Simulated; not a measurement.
Theory: DFT PBE, scalar-relativistic, plane waves, PAW. Settings: cutoff 420 eV, Γ-centred meshes spaced at most about 0.3 Å⁻¹, and about 0.25 Å⁻¹ or finer for metals (2π included), Gaussian smearing. No spin polarisation.

All energies are static (0 K, no zero-point motion).

Question: Which of these relaxed structures of Zr2TaGe2 is the lowest in energy?
A.

```cif
data_structure
_symmetry_space_group_name_H-M 'P4/mmm'
_symmetry_Int_Tables_number 123
_cell_length_a 5.3085
_cell_length_b 5.3085
_cell_length_c 4.8208
_cell_angle_alpha 90.000
_cell_angle_beta 90.000
_cell_angle_gamma 90.000
_cell_volume 135.85
loop_
_atom_site_label
_atom_site_type_symbol
_atom_site_symmetry_multiplicity
_atom_site_Wyckoff_symbol
_atom_site_fract_x
_atom_site_fract_y
_atom_site_fract_z
_atom_site_occupancy
Zr1 Zr 2 f 0.00000 0.50000 0.00000 1
Ta1 Ta 1 d 0.50000 0.50000 0.50000 1
Ge1 Ge 1 c 0.50000 0.50000 0.00000 1
Ge2 Ge 1 a 0.00000 0.00000 0.00000 1
```

B.

```cif
data_structure
_symmetry_space_group_name_H-M 'P-3m1'
_symmetry_Int_Tables_number 164
_cell_length_a 4.0552
_cell_length_b 4.0552
_cell_length_c 7.2036
_cell_angle_alpha 90.000
_cell_angle_beta 90.000
_cell_angle_gamma 120.000
_cell_volume 102.59
loop_
_atom_site_label
_atom_site_type_symbol
_atom_site_symmetry_multiplicity
_atom_site_Wyckoff_symbol
_atom_site_fract_x
_atom_site_fract_y
_atom_site_fract_z
_atom_site_occupancy
Zr1 Zr 2 d 0.33333 0.66667 0.64594 1
Ta1 Ta 1 a 0.00000 0.00000 0.00000 1
Ge1 Ge 2 d 0.33333 0.66667 0.18388 1
```

Answer: B. The other, A, lies 0.84 eV/atom higher. Forms: B P-3m1; A P4/mmm. Counting Ge atoms around Ta and Zr (those within 1.25 times the shortest such distance or 1.15 times the sum of covalent radii, 1.27 where that leaves under three; a plus sign parts nearer from farther groups): B has Zr 3+1, Ta 6; A has Zr 4, Ta 2. Both come from invented guesses. Shaken at random and relaxed again, B came back.

These runs have no spin–orbit coupling, which can matter for Ta. Cells without such a test can be saddle points. Some structure types and database cells were kept out of the candidates from the start, so a known form may be missing.
